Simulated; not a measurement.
input.yaml

```yaml
crystal:
  lattice:
    - [-1.7861113605, 1.7861113605, 1.7861113605]
    - [1.7861113605, -1.7861113605, 1.7861113605]
    - [1.7861113605, 1.7861113605, -1.7861113605]
  atoms:
    - { symbol: Zr, position: [0.0, 0.0, 0.0] }
hamiltonian:
  xc: blyp
  pseudopotentials:
    kind: paw
    paw:
      Zr: "pseudopotentials/Zr.paw"
basis:
  ecutwfc: 420
  fft_grid_basis: typed
kpoints:
  mp_grid: { grid: [14, 14, 14], shift: [0, 0, 0] }
magnetization:
  spin_polarized: false
scf:
  occupations: { method: fermi_dirac, width: 0.1 }
  lower_state_search: "off"
output:
  stress: true
  write_density: true
  write_potential: true
  elf: true
  volumetric_format: npy
```

Output

```
Engine: dft, aarch64-unknown-linux-gnu
Pseudopotentials: kind: paw
Pseudopotential: Zr, paw, valence charge 12, recommended cutoff 420 eV (normal) 
Functional definition: BLYP
  parameter beta = 0.0042
  parameter a = 0.04918
  parameter b = 0.132
  parameter c = 0.2533
  parameter d = 0.349
  exchange = b88_x(beta = beta)
  correlation = lyp_c(a = a, b = b, c = c, d = d)
Crystal: 1 atoms, lattice volume = 22.792 Å³
Basis set: ecut = 420 eV, 429 PW (Γ), exchange–correlation on 48×48×48 points (8 copies of the dense FFT grid, shifted against one another)
Bands: 10, of which v1, the nominal top of the filled ones, is band 6 counted from 1 (5 counted from 0)
Symmetry: 48 space group operations
Space group: Im-3m (ITA 229), of the structure as read, at distance tolerance 2.8e-5 Å
k-points: 104 of 2744
Non-local potential: Zr, projectors of the file, l = 0: 3, l = 1: 2, l = 2: 2, l = 3: 2
PAW form: soft (Blöchl's): semilocal exchange-correlation on the pseudo side does not see the compensation charge
PAW frozen core: Zr, regenerated for the run's functional, and the local potential with it (the file was generated under x = pbe(κ = 0.804, μ = 0.2195149727645171), c = pbe(β = 0.06672455060314922))
PAW one-centre angular grid: Zr, 590 points (default); XC on 64 Gauss nodes
Initial density: superposition of atomic densities (neutral atoms: chi_scale 0, normalization atom), corrected by the library's trained network
Initial wavefunctions: pseudopotential atomic-orbital guess
Functional: x = b88, c = lyp
SCF iter   1: F=—  HF=-4196.439092 eV  |F-HF|=—  |Δ(HF+E_count)|=         —  Δρ=7.91e-3  dr2=1.90e-2  ethr=1.77e-3  ⟨swp⟩=5.0  Hψ=5863  notcnv=0
SCF iter   2: F=—  HF=-4196.434103 eV  |F-HF|=—  |Δ(HF+E_count)|=   4.99e-3  Δρ=2.62e-3  dr2=1.10e-3  ethr=1.58e-4  ⟨swp⟩=2.7  Hψ=2413  notcnv=0
SCF iter   3: F=—  HF=-4196.434548 eV  |F-HF|=—  |Δ(HF+E_count)|=   4.45e-4  Δρ=9.99e-4  dr2=1.29e-4  ethr=9.15e-6  ⟨swp⟩=2.0  Hψ=1402  notcnv=0
SCF iter   4: F=—  HF=-4196.434657 eV  |F-HF|=—  |Δ(HF+E_count)|=   1.09e-4  Δρ=5.35e-5  dr2=1.93e-7  ethr=1.08e-6  ⟨swp⟩=2.1  Hψ=1318  notcnv=0
SCF iter   5: F=—  HF=-4196.434658 eV  |F-HF|=—  |Δ(HF+E_count)|=   5.08e-7  Δρ=8.47e-6  dr2=5.06e-9  ethr=1.61e-9  ⟨swp⟩=2.0  Hψ=1709  notcnv=0
SCF iter   6: F=-4196.434658 eV  HF=-4196.434658 eV  |F-HF|=2.27e-10  |Δ(HF+E_count)|=   1.57e-8  Δρ=1.24e-6  dr2=6.93e-11  ethr=4.21e-11  ⟨swp⟩=4.5  Hψ=5201  notcnv=0
SCF 1 converged in 6 iterations: F = -4196.434658 eV  dr2 = 6.93e-11
SCF converged after 6 iterations
Free energy (F): -4196.434658 eV
Harris-Foulkes:  -4196.434658 eV  (|F-HF|=2.27e-10)
Internal energy: -4196.375222 eV  (E = F + TS)
E sigma→0 (E₀):  -4196.404940 eV
Entropy (-TS):   -0.059436 eV (-59.436 meV/atom)
Fermi energy:    14.577376 eV
--- Per-component energies (eV) ---
  E_band       = -86.298708
  E_kinetic    = 334.288219
  E_local      = -620.224320  (includes V_loc(G=0)·N_el)
  E_nonlocal   = 81.511773
  E_hartree    = 193.141337
  E_xc         = -158.961511
  E_vxc        = -187.403738  (∫ρ·V_xc dr)
  E_paw        = -2969.988491  (= ΣΔE_a)
  E_vpaw       = -80.753241  (= ΣTr[D̂ρ^β])
  E_aug_tail   = 0.000027  (compensation charges beyond the density's cutoff)
  E_ewald      = -1056.223153
  E_core_change = 0.080898  (= ΣΔE_core)
  E_smearing   = -0.059436  (= −TS)
  E_closure    = 0.000000  (closes the sum)
  Σ components = -4196.434658   (vs F -4196.434658, Δ=0.00e0)
--- Stress (GPa, compression-positive) ---
        3.458555      -0.000000      -0.000000
        0.000000       3.458555       0.000000
       -0.000000       0.000000       3.458555
  P = ⅓ Tr σ = 3.4586 GPa (34.586 kbar)
--- Band table (eV; the first three rows and the last of 104) ---
  k-point 0: bands = ["-33.9530", "-11.4416", "-11.4416", "-11.4416", "9.2998", "15.6269", "15.6269", "15.6269", "18.1384", "18.1384"]
  k-point 1: bands = ["-33.9450", "-11.4962", "-11.4582", "-11.4420", "9.4779", "15.5111", "15.5907", "15.7985", "17.9613", "18.1376"]
  k-point 2: bands = ["-33.9224", "-11.6467", "-11.5045", "-11.4431", "9.9788", "15.2078", "15.4258", "16.3037", "17.6722", "18.1509"]
  k-point 103: bands = ["-33.6714", "-12.1466", "-12.1466", "-12.1466", "11.9743", "11.9743", "20.2103", "20.2103", "20.2103", "22.2690"]
```

The BLYP equation of state behind this took 1.2 s of wall time on 2 threads of Arm Neoverse V1. The host was shared with other jobs. The program was a development build.
